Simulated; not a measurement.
**Zn₂CdSe₃ (P6_3mc) at 2 levels of theory**

One geometry, relaxed with PBE; plane waves with PAW potentials, scalar-relativistic. No spin polarisation. Gaps are the least over mesh and band path; pressure is positive in compression.

```
CELL_PARAMETERS angstrom
4.14846 0.00000 0.00000
-2.07423 3.59267 0.00000
0.00000 0.00000 20.57005
ATOMIC_POSITIONS crystal
Zn 0.33333 0.66667 0.99768
Zn 0.33333 0.66667 0.33870
Zn 0.66667 0.33333 0.49768
Zn 0.66667 0.33333 0.83870
Cd 0.33333 0.66667 0.67054
Cd 0.66667 0.33333 0.17054
Se 0.33333 0.66667 0.11815
Se 0.33333 0.66667 0.45966
Se 0.33333 0.66667 0.80026
Se 0.66667 0.33333 0.30026
Se 0.66667 0.33333 0.61815
Se 0.66667 0.33333 0.95966
```

```tsv
level	cutoff (eV)	k mesh	gap (eV)	pressure (GPa)
PBE	420	6×6×2	0.73	0.0
```

**Question.** What comes out on the same cell with r2SCAN?

**Answer.**
```csv
level,cutoff (eV),k mesh,gap (eV),pressure (GPa)
r2SCAN,500,6×6×2,1.26,-1.9
```

Another cell of Zn2CdSe3 relaxed alike, in I-4m2, lies 15 meV/atom lower, so this cell isn't the stable form at this level.

The cell was found from a structure generator's guess, not taken from experiment.

Time and hardware: 4 of the runs behind this (inputs of 6 to 12 atoms) needed 4.2 to 14 min of wall time each, on one thread of Intel Xeon at 2.5 GHz (Skylake/Cascade Lake). The hosts were shared with other jobs. The program was a development build.
